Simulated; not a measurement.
# Co (simple hexagonal type): a single-point run

The task is a single-point run on Co (simple hexagonal type).

Method: DFT, PBE, PAW with the program's default frozen-core files, scalar-relativistic.

1 further run of the same task is left out (it didn't finish).

### 1 The starting structure

The structure is hexagonal, space group P6/mmm (No. 191). The conventional cell has a = 2.387 Å, b = 2.387 Å, c = 2.242 Å, α = 90.00°, β = 90.00°, γ = 120.00°. Co (site symmetry 6/mmm) has 8 Co at 2.24 to 2.39 Å as nearest neighbours.

As a file:

```cif
data_structure
_symmetry_space_group_name_H-M 'P 1'
_symmetry_Int_Tables_number 1
_cell_length_a 2.3867
_cell_length_b 2.3867
_cell_length_c 2.2418
_cell_angle_alpha 90.000
_cell_angle_beta 90.000
_cell_angle_gamma 120.000
_cell_volume 11.06
loop_
_atom_site_label
_atom_site_type_symbol
_atom_site_fract_x
_atom_site_fract_y
_atom_site_fract_z
_atom_site_occupancy
Co1 Co 0.00000 0.00000 0.00000 1
```

### 2 Input and run

Input file input.yaml:

```yaml
crystal:
  lattice:
    - [2.3867169088, 0.0, 0.0]
    - [-1.1933584544, 2.0669574746, 0.0]
    - [0.0, 0.0, 2.241819264]
  atoms:
    - { symbol: Co, position: [0.0, 0.0, 0.0], spin: 2.0 }
kpoints:
  mp_grid: { grid: [18, 18, 17] }
scf:
  occupations: { method: fermi_dirac, width: 0.1 }
  max_iter: 50
hamiltonian:
  xc: pbe
  pseudopotentials: { kind: paw }
output:
  forces: true
  stress: true
  eigenvalues: true
  populations: true
```

Run with:

```
$ dft run input.yaml --threads 1 --pin off --max-ram 3072MiB --backend cpu --events-out ev --progress --plain --runs-dir out
```

The log of the run:

```text
Error: inconsistent input (magnetization.spin_polarized): false but per-atom `spin:`, `per_species`, `initial_magnetization`, `magnetic_field`, or `spin_locking` is set
```

Wall time 0.03 s (1 thread of Arm Neoverse V1, shared host); peak memory 0.031 GiB.

### 3 Reading the log

The run ended at the input check. Its message: «inconsistent input (magnetization.spin_polarized): false but per-atom `spin:`, `per_species`, `initial_magnetization`, `magnetic_field`, or `spin_locking` is set»

The suspect setting: magnetization.spin_polarized is missing. Moments need two spin channels, and the input asks for one.

Remedy: switch spin polarisation on, or remove the moments.

### 4 Again, with the input mended

Other changes include scf.max_iter.

Changes to input.yaml since step 2:

```diff
@@ -6,3 +6,5 @@
   atoms:
-    - { symbol: Co, position: [0.0, 0.0, 0.0], spin: 2.0 }
+    - { symbol: Co, position: [0.0, 0.0, 0.0], spin: 1.7 }
+magnetization:
+  spin_polarized: true
 kpoints:
@@ -11,3 +13,2 @@
   occupations: { method: fermi_dirac, width: 0.1 }
-  max_iter: 50
 hamiltonian:
```

Run with:

```
$ dft run input.yaml --threads 1 --pin off --max-ram 3072MiB --backend cpu --events-out ev --progress --plain --runs-dir out
```

The main lines of its log:

```text
[...]
Basis set: ecut = 420 eV, 211 PW (Γ), exchange–correlation on 32×32×30 points (8 copies of the dense FFT grid, shifted against one another)
[...]
Magnetic group: BNS 191.233 (UNI 1463), of the structure as read, at distance tolerance 2.2e-5 Å
k-points: 333 of 5508
[...]
SCF iter   1: F=—  HF=-5124.990653 eV  |F-HF|=—  |Δ(HF+E_count)|=         —  Δρ=9.18e-2 (↑3.92e-2 ↓9.18e-2)  dr2=9.75e-1  dr2_m=1.09e-1  M=1.664 μB ∫|m|=1.687 μB  β_m=0.30  ethr=3.10e-3  ⟨swp⟩=5.0  Hψ=45869  notcnv=0
[...]
preconditioner: auto → none  [metal: Δε(μ)=0.002 eV  Ē_g=15.285 eV  σ=0.100 eV  W_gap=0.01  n_scr=2 (ndim 8)  ℏωp=33.5 eV  f_vac=0.000  D(μ)=1.77/eV (n_scr^D=26)  sad-step TF]
SCF iter   2: F=—  HF=-5124.767046 eV  |F-HF|=—  |Δ(HF+E_count)|=   2.24e-1  Δρ=4.63e-2 (↑3.40e-2 ↓4.63e-2)  dr2=2.86e-2  dr2_m=1.55e-1  M=1.752 μB ∫|m|=1.784 μB  β_m=0.36  ethr=3.10e-3  ⟨swp⟩=2.1  Hψ=17979  notcnv=0  defer=173
[...]
SCF iter   9: F=—  HF=-5125.616561 eV  |F-HF|=—  |Δ(HF+E_count)|=   1.59e-7  Δρ=2.90e-5 (↑1.14e-5 ↓2.90e-5)  dr2=9.71e-8  dr2_m=1.08e-8  M=1.624 μB ∫|m|=1.690 μB  β_m=0.96  ethr=1.74e-8  ⟨swp⟩=2.3  Hψ=13575  notcnv=0  defer=193
SCF iter  10: F=-5125.616561 eV  HF=-5125.616561 eV  |F-HF|=2.63e-9  |Δ(HF+E_count)|=   7.51e-9  Δρ=4.47e-6 (↑3.39e-6 ↓4.47e-6)  dr2=3.38e-9  dr2_m=8.42e-11  M=1.624 μB ∫|m|=1.690 μB  ethr=5.71e-10  ⟨swp⟩=3.5  Hψ=31586  notcnv=0
[...]
SCF converged after 10 iterations
Magnetization: 1.6243 μB (9.3122 up, 7.6878 down)
[...]
Free energy (F): -5125.616561 eV
[...]
E sigma→0 (E₀):  -5125.590438 eV
[...]
Fermi energy:    18.508718 eV
[...]
  P = ⅓ Tr σ = 15.4647 GPa (154.647 kbar)
[...]
```

Run time: 11 s. Hardware: 1 thread of Arm Neoverse V1, shared host; peak memory 0.36 GiB.

### 5 Outcome

| quantity | value |
| --- | --- |
| first try | refused |
| cause | moments without spin polarisation |
| second try | converged, 10 SCF cycles |
| energy (zero set by the potentials) | -5125.6166 eV |
| pressure | 15.46 GPa |
| absolute moment | 1.69 μB |
| largest force | 0.000 eV/Å |

**Reading.** The mended input goes through in 10 SCF cycles. The structure is not at rest: the sound run finds 15 GPa, so these are no properties of the relaxed crystal. 
